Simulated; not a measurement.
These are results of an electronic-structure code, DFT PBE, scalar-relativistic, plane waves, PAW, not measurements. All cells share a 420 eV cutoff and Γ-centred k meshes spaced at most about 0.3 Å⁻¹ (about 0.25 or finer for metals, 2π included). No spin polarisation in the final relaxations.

These are static total energies at zero pressure.

Two forms of BiTe5 were relaxed alike.

A. Space group P4/mmm (No. 123), tetragonal, a = 3.902 Å, c = 11.600 Å. Around Bi lie 8 Te at 3.34 Å, 4 Bi at 3.90 Å and 2 Te at 3.99 Å; Te on a site of symmetry 4mm is surrounded by 9 Te at 3.30–3.62 Å, 4 Te at 3.90 Å and 1 Bi at 3.99 Å; around Te on a second site of symmetry 4mm lie 4 Bi at 3.34 Å, 4 Te at 3.47 Å and 6 Te at 3.76–3.92 Å; Te on a site of symmetry 4/mmm has 8 Te at 3.30 Å and 6 Te at 3.90–3.92 Å.

B. Space group P6/mmm (No. 191), hexagonal, a = 6.219 Å, c = 5.752 Å. Around Bi lie 6 Te at 3.59 Å and 12 Te at 4.24 Å; around Te on a site of symmetry mmm lie 4 Te at 3.11 Å and 4 Te at 3.39 Å; around Te on a site of symmetry -6m2 lie 9 Te at 3.39–3.59 Å and 3 Bi at 3.59 Å.

**Question.** Which would you expect to be lower, and how large is the difference?

**Answer.** A is lower, by 232 meV/atom. A has Bi and Te ordered on bcc sites, space group P4/mmm (No. 123), 29.4 Å³/atom and no gap on its mesh; B has the CaCu5 type, space group P6/mmm (No. 191), 32.1 Å³/atom and no gap. Counting Te atoms around Bi (those within 1.25 times the shortest such distance or 1.15 times the sum of covalent radii; a plus sign parts nearer from farther groups; the shortest distance is added where it exceeds 1.18 times the sum of covalent radii), A has Bi 8+2 and B has Bi 6+12 from 3.6 Å. The denser one is the lower, and pressure would at first widen the difference. Even the lower one lies +0.23 eV/atom against the reference forms of the elements (uncorrected), so neither is stable at this level. Both come from invented guesses. A third cell relaxed alike, in P-62m, lies 100 meV/atom below the lower of the two.

These runs have no spin–orbit coupling, which can matter for Bi and Te. In P4/mmm, P6/mmm an odd number of electrons in the primitive cell allows no gap without spin; a larger cell or a magnetic state could open one. A magnetic state wasn't ruled out in cells without spin, among them P4/mmm, P6/mmm. Cells relaxed within their symmetry can be saddle points.

The preference for A probably comes down to size. The CaCu5 type suits a large, electropositive atom in a cage of much smaller ones, whereas Bi and Te are neighbours of similar size and electronegativity. In B, Bi is therefore left loosely held, with its nearest Te at 3.59 Å, against 3.34 Å in A. The shorter Te–Te contacts of B, at 3.11 Å, evidently don't make up for this.

Neither cell offers the bonding these elements favour at ambient pressure, where p orbitals form a few short, directional bonds alongside longer contacts. Even the shortest distances here are stretched beyond normal single bonds, which suggests delocalised, electron-deficient bonding and fits the positive energy against the elements. A's bcc-like packing recalls the high-pressure forms of both Bi and Te.

The ordering thus ranks two unfavourable arrangements and doesn't identify a ground state, as the lower P-62m cell confirms. Because Bi2Te3 is a stable compound, decomposition into it and Te should be more favourable still than decomposition into the elements.

Timing: 3 of the runs behind this (PBE cell relaxation; inputs of 6 atoms) needed 29 s to 2.5 min of wall time each, on one thread of Intel Xeon 6975P-C (Granite Rapids). Launch command: `dft run input.yaml --threads 1 --pin off --max-ram 2560MiB --backend cpu --events-out ev --progress --plain --runs-dir out`. The hosts were shared, so the times are rough. The program was a development build.
